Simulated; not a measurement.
# Ba2ZnMoO6: reading a single point

```
Ba Zn Mo O
1.0
     0.00000    4.07162    4.07162
     4.07162    0.00000    4.07162
     4.07162    4.07162    0.00000
Ba Zn Mo O
2 1 1 6
Direct
  0.25000 0.25000 0.25000
  0.75000 0.75000 0.75000
  0.00000 0.00000 0.00000
  0.50000 0.50000 0.50000
  0.73797 0.26203 0.26203
  0.26203 0.73797 0.26203
  0.26203 0.73797 0.73797
  0.73797 0.26203 0.73797
  0.26203 0.26203 0.73797
  0.73797 0.73797 0.26203
```

Method: revPBE, no spin polarisation; PAW, plane waves to 420 eV, 6×6×6 Γ-centred mesh, fermi-dirac occupations (width 0.1 eV), atoms fixed.

**Formation energy.** -2.17 eV an atom against the elements' usual phases (free molecules for gases, crystals otherwise, with no correction for O₂ or N₂), so it is bound against them; other compounds may still compete. Relaxing would lower it.
**Charges.** Bader charges in e: Ba +1.57, Zn +1.34, Mo +2.68, O -1.19. In the mean Mo gives up most and O takes most.
**Stress.** The pressure is 4.4 GPa (compression positive), so with the atoms held at these fractions the cell would first expand.
**Forces.** The largest is on O6 (and as large on other atoms): 0.13 eV/Å, components (0.00, 0.13, 0.00). It makes 0° with the line to a nearest neighbour, Mo4 at 1.94 Å, pointing towards it.
**Electronic structure.** The gap is 2.25 eV, indirect (the least direct gap found is 2.36 eV).

Origin: a known structure type with other elements, at an estimated volume, so it need not be a known compound. Caveats: forces of this functional can be a tenth off on these datasets.

Time and hardware: the run behind this (10 atoms in its input) needed 39 s on 2 threads (processor not recorded). The program was a development build.
